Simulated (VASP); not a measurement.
TiAs:

```xyz
2
Lattice="2.9871 0.0000 0.0000 0.0000 2.9871 0.0000 0.0000 0.0000 2.9871" Properties=species:S:1:pos:R:3 pbc="T T T"
Ti    0.0000    0.0000    0.0000
As    1.4936    1.4936    1.4936
```

The cell comes from a database or a generator and needn't be the stable form of this composition.

The cell isn't the ideal one: cell and atoms relaxed from a first guess.

```yaml
Program: VASP 6.6.1
Task: relaxation of cell and atoms
Functional: PBE
Potentials_or_basis: VASP PAW PBE potentials, release 64 (Ti_sv, As)
Cutoff: 600 eV
k_mesh: 12 × 12 × 12
Occupations: fermi-dirac, width 0.03 eV
Spin: no spin polarisation
```

At the start: pressure 37.6 GPa; volume 13.33 Å³/atom.

Task: How do energy, volume and symmetry change on relaxing?

Result: Over 20 steps the energy falls by 296.8 meV/atom and the volume is 16.34 Å³/atom (+22.6 %); space group Pm-3m (No. 221, to 0.05 Å).

Step by step:
```tsv
step	energy change (eV)	largest force (eV/Å)	pressure (GPa)	volume (Å³)
1	0.0000	0.0000	37.57	26.65
2	-0.0982	0.0000	-16.53	40.62
3	-0.5930	0.0000	-0.80	32.90
4	-0.5935	0.0000	-0.18	32.73
5	-0.5935	0.0000	0.30	32.60
6	-0.5935	0.0000	0.28	32.60
7	-0.5935	0.0000	0.33	32.60
8	-0.5935	0.0000	0.29	32.60
9	-0.5935	0.0000	0.29	32.60
10	-0.5935	0.0000	0.28	32.60
11	-0.5935	0.0000	0.28	32.60
12	-0.5935	0.0000	0.28	32.60
13	-0.5935	0.0000	0.27	32.60
14	-0.5935	0.0000	0.25	32.61
15	-0.5935	0.0000	0.30	32.61
16	-0.5935	0.0000	0.26	32.62
17	-0.5935	0.0000	0.22	32.63
18	-0.5936	0.0000	0.11	32.65
19	-0.5936	0.0000	-0.06	32.71
20	-0.5936	0.0000	-0.04	32.69
```

Final structure:
```xyz
2
Lattice="3.1974 0.0000 0.0000 0.0000 3.1974 0.0000 0.0000 0.0000 3.1974" Properties=species:S:1:pos:R:3 pbc="T T T"
Ti    0.0000    0.0000    0.0000
As    1.5987    1.5987    1.5987
```

Caveat: the volume moved by over 15 % at a fixed basis, so the end points are rough.

Timing: the PBE cell relaxation behind this (2 atoms in its input) took 94 s (wall time) on one MPI rank of Intel Xeon Platinum 8488C (Sapphire Rapids). The command was `mpirun -np 1 vasp_std > vasp.out`. The host was shared with other jobs, which can slow a run.
